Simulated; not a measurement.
# ZrN: levels of theory, part 4 of 4

Aim: for ZrN, compare levels of theory.

DFT PBE, scalar-relativistic, plane waves, PAW, and further levels as typed in the inputs. The steps go on from the part before.

## (5) Relaxing cell and atoms: r2SCAN

Input file input.yaml:

```yaml
crystal:
  lattice:
    - [0.0, 2.29, 2.29]
    - [2.29, 0.0, 2.29]
    - [2.29, 2.29, 0.0]
  atoms:
    - { symbol: Zr, position: [0.0, 0.0, 0.0] }
    - { symbol: "N", position: [0.5, 0.5, 0.5] }
scf:
  occupations: { method: gaussian, width: 0.1 }
output:
  forces: true
  stress: true
  eigenvalues: true
hamiltonian:
  xc: r2scan
kpoints:
  mp_grid: { grid: [16, 16, 16] }
relax:
  f_tol: 0.005
  max_steps: 60
  cell: { stress_tol: 0.02 }
```

Run with:

```
> dft run input.yaml --threads 2 --pin off --max-ram 14336MiB --backend cpu --events-out ev --progress --plain --runs-dir out
```

Standard output, cut to the lines that bear on the results:

```text
Warning: RAYON_NUM_THREADS=2 ignored (pool sized by the plan → 2); use --threads N
[...]
Pseudopotentials: kind: paw
Pseudopotential: Zr, paw, valence charge 12, recommended cutoff 500 eV (meta_gga), Zr.paw
Pseudopotential: N, paw, valence charge 5, recommended cutoff 500 eV (meta_gga), N.paw
Functional definition: r2SCAN
[...]
Crystal: 2 atoms, lattice volume = 24.018 Å³
[...]
  F+E_penalty+E_count = -4583.72439956 eV   max|allowed force component| = 6.968e-30 eV/Å   (the final SCF, on the basis selected at the relaxed cell)
  cell:  # Å, volume = 24.1133 Å³
    - [-2.038148813158236e-34, 2.2930260704078944, 2.2930260704078944]
    - [2.2930260704078944, -2.038148813158236e-34, 2.2930260704078944]
    - [2.2930260704078944, 2.2930260704078944, -5.09537203289559e-35]
  atoms:
    - { symbol: Zr, position: [-1.0162294102478528e-34, 1.0863141971615083e-34, 7.358902625932155e-35] }
    - { symbol: N, position: [0.5, 0.5, 0.5] }
```

It took 9.8 s on 2 threads of Intel Xeon Platinum 8375C at 2.90GHz (Ice Lake), shared host; peak memory 0.49 GiB.

Step by step:

```
step  energy from step 1 (eV/cell)  largest force component (eV/Å)  pressure (GPa)  volume (Å³)
   1                        0.0000                          0.0000            1.05        24.02
   2                       -0.0001                          0.0000           -0.69        24.18
   3                       -0.0002                          0.0000            0.00        24.11
   4                       -0.0003                          0.0000            0.00        24.11
```

Step 1 is the start. Step 4 repeats the geometry before it on a plane-wave basis chosen anew for that cell, so its energy need not be comparable with the rows above.

Lengths and angles in the start's conventional setting:

|  | before | after | change |
| --- | --- | --- | --- |
| a (Å) | 4.580 | 4.586 | +0.1 % |
| b (Å) | 4.580 | 4.586 | +0.1 % |
| c (Å) | 4.580 | 4.586 | +0.1 % |
| volume (Å³/atom) | 12.01 | 12.06 | +0.4 % |
| shortest distance (Å) | 2.290 | 2.293 | +0.1 % |
| space group (0.01 Å) | Fm-3m | Fm-3m | same |

The run keeps the 48 symmetry operations of the start, so it could not have lowered the symmetry.

## (6) Summary of results

What follows sums up all 4 parts.

| step | level | volume (Å³/atom) | pressure (GPa) | energy (eV) | gap on the mesh (eV) | time |
| --- | --- | --- | --- | --- | --- | --- |
| 2 | PBE | 12.12 | 0.0 | -4571.311 | 0.00 | 11 s |
| 3 | LDA | 11.58 | 0.0 | -4455.343 | 0.00 | 9.9 s |
| 4 | PBEsol | 11.79 | 0.0 | -4510.975 | 0.00 | 10 s |
| 5 | r2SCAN | 12.06 | 0.0 | -4583.723 | 0.00 | 9.8 s |

Totals of different systems or levels have different zeros; only balanced differences at one level mean anything.

| quantity | value |
| --- | --- |
| relaxed cell, step 2 (conventional) | a = 4.595 Å, b = 4.595 Å, c = 4.595 Å, α = 90.00°, β = 90.00°, γ = 90.00° |

**Reading.** All levels find no gap on the mesh. The final runs have no spin polarisation, so no magnetic state was tried and one may lie lower.
